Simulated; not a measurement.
# RuN: single point with r2SCAN+U

The system is RuN.

```
Ru N
1.0
     4.89488    2.44744    2.44744
     2.44744    4.89488    2.44744
     2.44744    2.44744    4.89488
Ru N
2 2
Direct
  0.00000 0.00000 0.00000
  0.50000 0.50000 0.50000
  0.12500 0.12500 0.12500
  0.62500 0.62500 0.62500
```

The cell comes from a database or a generator and needn't be the stable form of this composition.

The cell isn't the ideal one: another cell of the same crystal, with 4 atoms.

| Item | Value |
| --- | --- |
| Program | unnamed code |
| Task | single point |
| Functional | r2SCAN |
| Potentials or basis | built-in PAW |
| Cutoff | 500 eV (not typed: the program's choice for these potentials) |
| k mesh | 6 × 6 × 6 |
| Occupations | gaussian, width 0.05 eV |
| Spin | collinear spin, antiferromagnetic start |
| Starting moments | [1.0, -1.0, 0.0, 0.0] μB |
| Hubbard terms | Ru d U = 3 eV |
| Hubbard projectors | ortho-atomic (the default) |
| Double counting | fll (the default) |

```yaml
Pressure: -36.7 GPa
Band_gap_on_the_k_mesh: none (metal or under the smearing width)
Net_moment: 0.00 μB per cell
Absolute_moment: 0.00 μB per cell
```

Levels at points of the mesh, in eV from the Fermi level:
Spin up:
```tsv
k point	band 17	band 18	band 19	band 20	band 21	band 22	band 23	band 24	band 25	band 26
(0.00, 0.00, 0.00)	-2.44	-2.44	-1.79	-1.79	-0.31	1.59	2.43	2.43	3.87	3.87
(0.00, 0.00, -0.50)	-1.96	-1.96	-1.76	-1.76	-0.31	-0.31	1.80	1.80	1.81	1.81
(0.00, -0.50, -0.50)	-1.78	-1.78	-1.76	-1.62	-0.43	-0.32	0.90	0.92	2.43	2.44
(-0.50, -0.50, -0.50)	-2.35	-2.35	-2.35	-2.35	1.79	1.79	3.36	3.36	3.36	3.36
```
Spin down:
```
              k point  band 17  band 18  band 19  band 20  band 21  band 22  band 23  band 24  band 25  band 26
   (0.00, 0.00, 0.00)    -2.44    -2.44    -1.79    -1.79    -0.31     1.59     2.43     2.43     3.87     3.87
  (0.00, 0.00, -0.50)    -1.96    -1.96    -1.76    -1.76    -0.31    -0.31     1.80     1.80     1.81     1.81
 (0.00, -0.50, -0.50)    -1.78    -1.78    -1.76    -1.62    -0.43    -0.32     0.90     0.92     2.43     2.44
(-0.50, -0.50, -0.50)    -2.35    -2.35    -2.35    -2.35     1.79     1.79     3.36     3.36     3.36     3.36
```

Eigenvalues of the final occupation matrices:
```tsv
site	spin	trace	eigenvalues
site 1	1	3.44	0.51 0.52 0.52 0.94 0.94
site 1	2	3.44	0.51 0.52 0.52 0.94 0.94
site 2	1	3.44	0.51 0.52 0.52 0.94 0.94
site 2	2	3.44	0.51 0.52 0.52 0.94 0.94
```

Run time: 2.8 min on 2 threads of Arm Neoverse V2 (shared host), peak memory 0.62 GiB.

Caveat: the magnetic or orbital state may not be the lowest; the pressure on the cell as given is tens of GPa; the PAW data sets come from PBE, with cores solved anew for the run's functional, which leaves a small shift of forces and pressure; the starting moments weren't kept. The state reached can hang on the start; a lower one may exist.
